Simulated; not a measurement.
## Course of a relaxation: AlNi2

Recipe of this trial structure of AlNi2: random cell by space group and Wyckoff sites (P4_2/mmc, No. 131). Lengths were set from tabulated atomic sizes, so they are only a guess.

```cif
data_structure
_symmetry_space_group_name_H-M 'P 1'
_symmetry_Int_Tables_number 1
_cell_length_a 4.8252
_cell_length_b 4.8252
_cell_length_c 3.5878
_cell_angle_alpha 90.000
_cell_angle_beta 90.000
_cell_angle_gamma 90.000
_cell_volume 83.54
loop_
_atom_site_label
_atom_site_type_symbol
_atom_site_fract_x
_atom_site_fract_y
_atom_site_fract_z
_atom_site_occupancy
Al1 Al 0.50000 0.50000 0.25000 1
Al2 Al 0.50000 0.50000 0.75000 1
Ni1 Ni 0.22985 0.00000 0.50000 1
Ni2 Ni 0.77015 0.00000 0.50000 1
Ni3 Ni 0.00000 0.22985 0.00000 1
Ni4 Ni 0.00000 0.77015 0.00000 1
```

The calculation used DFT PBE, scalar-relativistic, plane waves, PAW. Cutoff 420 eV, Gaussian smearing, Γ-centred meshes. Cell and atoms relax first on a coarse mesh and then on a finer one. In between, the cell is made exact in the group found at 0.06 Å. In metals the finer mesh still leaves noise of several meV/atom or more. The steps can't lower the symmetry of their start, moments included. Collinear spin, starting moments 0 0 -2 -2 -2 2 μB in the order of the atoms.

Steps on the 4×4×6 mesh (6 atoms, 16 steps). The free energy counts from the last step; the plane-wave basis is renewed at times, which shifts energy and pressure.

```
step  ΔF (meV/atom)  V (Å³/atom)  P (GPa)  largest force component (eV/Å)
   1         1395.3        13.92    28.80                           2.227
   2          944.6        14.27    18.34                           1.625
   3          602.5        14.48    10.22                           1.017
   4          352.4        14.47     5.27                           0.536
   5          181.1        14.21     3.38                           0.122
   6          105.9        13.96     2.64                           0.061
   7          100.3        14.28    -2.27                           0.104
   8           98.8        14.05     0.23                           0.034
   9           99.5        14.05     0.22                           0.095
  10           98.8        14.05     0.23                           0.034
  11           38.3        14.05     5.58                           0.022
  12            9.7        14.39     2.73                           0.281
  13            1.1        14.81    -0.31                           0.058
  14            0.5        14.75    -0.03                           0.041
  15            0.5        14.75     0.00                           0.002
  16            0.0        14.75     0.02                           0.001
```

The relaxed structure, after a last relaxation on the converged mesh:

```cif
data_structure
_symmetry_space_group_name_H-M 'P4_2/mmc'
_symmetry_Int_Tables_number 131
_cell_length_a 4.2691
_cell_length_b 4.2691
_cell_length_c 4.8457
_cell_angle_alpha 90.000
_cell_angle_beta 90.000
_cell_angle_gamma 90.000
_cell_volume 88.31
loop_
_atom_site_label
_atom_site_type_symbol
_atom_site_symmetry_multiplicity
_atom_site_Wyckoff_symbol
_atom_site_fract_x
_atom_site_fract_y
_atom_site_fract_z
_atom_site_occupancy
Al1 Al 2 f 0.50000 0.50000 0.25000 1
Ni1 Ni 4 l 0.24897 0.00000 0.50000 1
```

The symmetry stays P4_2/mmc (No. 131). The volume per atom grows by 5.7 %, from 13.9 to 14.7 Å³. The shortest distance goes from 1.79 Å (Al–Al) to 2.13 Å (Ni–Ni). The ratio c/a of the conventional cell changes by a factor of 1.53. Al has 2 Al at 2.42 Å and 8 Ni at 2.68 Å; Ni has 2 Ni at 2.13–2.14 Å and 4 Al at 2.68 Å.

```json
{
 "Volume per atom": "14.72 Å³",
 "Density": "5.43 g/cm³",
 "Gap on the 10×10×8 mesh of the 6-atom cell": "0 eV (a metal)",
 "Net moment per atom": "0.29 μB",
 "Moment by site": "Ni -0.5 (×4) μB"
}
```

The last run used collinear spin and Gaussian smearing of 0.10 eV. Another magnetic order may lie lower. A structure relaxed within its symmetry needn't be a true minimum. In all, the 3 runs took 8.4 min on 1 thread of Intel(R) Xeon(R) 6975P-C (Granite Rapids) (shared host). Site moments count only spheres around the atoms; the net moment includes the space between them.
